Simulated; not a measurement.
AlGaP2 as one 4-atom ordering (R3m) on the zincblende lattice, relaxed with r2SCAN, was run under altered settings. All numbers are computed, without spin polarisation but where a row says otherwise.

```xyz
4
Lattice="1.9325 1.1158 6.3113 -1.9325 1.1158 6.3113 0.0000 -2.2315 6.3113" Properties=species:S:1:pos:R:3 pbc="T T T"
Al    1.9325    1.1158    6.3149
Ga    0.0000    0.0000    9.4649
P     0.0000    0.0000    7.0984
P     0.0000    0.0000   16.5676
```

The base run's other keys:
```yaml
kpoints:
  mp_grid: { grid: [4, 4, 4] }
hamiltonian:
  xc: hse06
scf:
  occupations: { method: fixed }
  n_extra_bands: 5
```

It takes 16 iterations with 1617 plane waves at 420 eV and 13 k points, and leaves a mean stress of +0.46 GPa. The gap over this mesh is 2.267 eV.

Outcomes, with energy and stress as changes against the base:
```tsv
setting	outcome	ΔF (meV/atom)	Δ mean stress (GPa)	gap on the mesh (eV)	iterations
scf.exx.ecutfock_ratio: 1	converged	+2.1	0.0	2.267	16
PBE hybrid, exx coeff 0.15, unscreened	converged	–	+0.5	2.393	15
basis.xc_grid: 3	converged	0.0	0.0	2.267	16
scf.occupations: cold 0.05	converged	0.0	0.0	2.267	16
```
A dash marks a value that wasn't obtained or can't be compared. Stress is positive in compression.

- scf.exx.ecutfock_ratio: 1. The free energy moves by +2.1 meV an atom, the mean stress by 0.0 GPa and the gap on the mesh by 0.000 eV (to 2.267). The result is sensitive to this setting.
- PBE hybrid, exx coeff 0.15, unscreened. That is 15 % exact exchange, at all ranges, against HSE06's 25 % screened at 0.208 1/Å. The mean stress moves by +0.5 GPa and the gap on the mesh by +0.126 eV (to 2.393). Totals of different functionals aren't comparable.

Within 1 meV an atom, 0.1 GPa and 0.005 eV of the base stay: basis.xc_grid: 3; scf.occupations: cold 0.05.

The stress of a hybrid is loosely converged in these runs.

The meshes of the hybrids are coarse, so their gaps aren't converged to the digits shown.

Timing: 5 timed runs behind this (inputs of 4 atoms) took 15 to 20 s of wall time each (median 19 s), on 4 threads (processor not recorded). Of these: HSE06 single point, 20 s. Launch command: `dft run input.yaml --threads 4 --pin off --max-ram 3686MiB --backend cpu --events-out ev --progress --plain --runs-dir out`. The program was a development build.
